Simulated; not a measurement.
Formation energy of SrBr2 (MoSi2-type structure)

Computed with an electronic-structure code (plane waves, PAW, 420 eV cutoff): PBE, scalar-relativistic, no spin polarisation, Γ-centred 12×12×12 mesh, 0.05 eV Gaussian smearing. The datasets are the program's generated set soft_2.

This is a trial structure; measured cells of the compound in the Crystallography Open Database are in space groups Pnma, P4/n.

Symmetry: I4/mmm, No. 139, tetragonal system. Conventional cell: a = 3.880 Å, b = 3.880 Å, c = 14.337 Å, α = 90.00°, β = 90.00°, γ = 90.00°. Sr (site symmetry 4/mmm) is surrounded by 8 Br at 3.24 Å. Br (site symmetry 4mm) has 4 Sr at 3.24 Å and 1 Br at 3.45 Å as nearest neighbours. (Neighbours are counted to 15 % beyond the shortest distance.)

The elements were computed in their standard states with the same datasets, cutoff and functional. Absolute energies hang on the potentials; compare differences alone.

Energy of the relaxed cell (3 atoms, smearing extrapolated to zero): -9116.503 eV. Elements, in eV/atom: Sr -3544.220, Br -2783.181.

Problem. What is the formation energy?

Solution. [-9116.503 − (1 × -3544.220 + 2 × -2783.181)] / 3 = -1.97 eV/atom, or -190 kJ per mole of atoms.

The value is for 0 K, without zero-point energy. Uncorrected semilocal values for oxides, chalcogenides and halides often miss by tenths of an eV an atom. A negative value shows stability against the elements alone, not against other compounds or structures.

Bader charges against formal ones: Sr +1.54 (+2), Br −0.77 (−1). The cations give up 77 % of the formal charge; Bader charges stay under formal ones because the anions' density reaches into the cations' basins.

Formal charges Sr²⁺, Br⁻ balance and leave closed shells on every ion, so a band insulator is expected, and the gap is 3.20 eV.

Kohn–Sham gaps of semilocal functionals lie under measured ones, often by a third or more. The structure is built of weakly bound layers, and this functional has no dispersion term, so their spacing and all that hangs on it (volume, the soft elastic constants, low modes, dielectric constants) are poorly given.

Run time: the PBE single point behind this (3 atoms in its input) took 58 s (wall time) on 2 threads of Arm Neoverse V1, with a peak memory of 0.91 GiB. Launch command: `dft run input.yaml --threads 2 --pin off --max-ram 2662MiB --backend cpu --events-out ev --progress --plain --runs-dir out`. The host was shared, and the program was a development build.
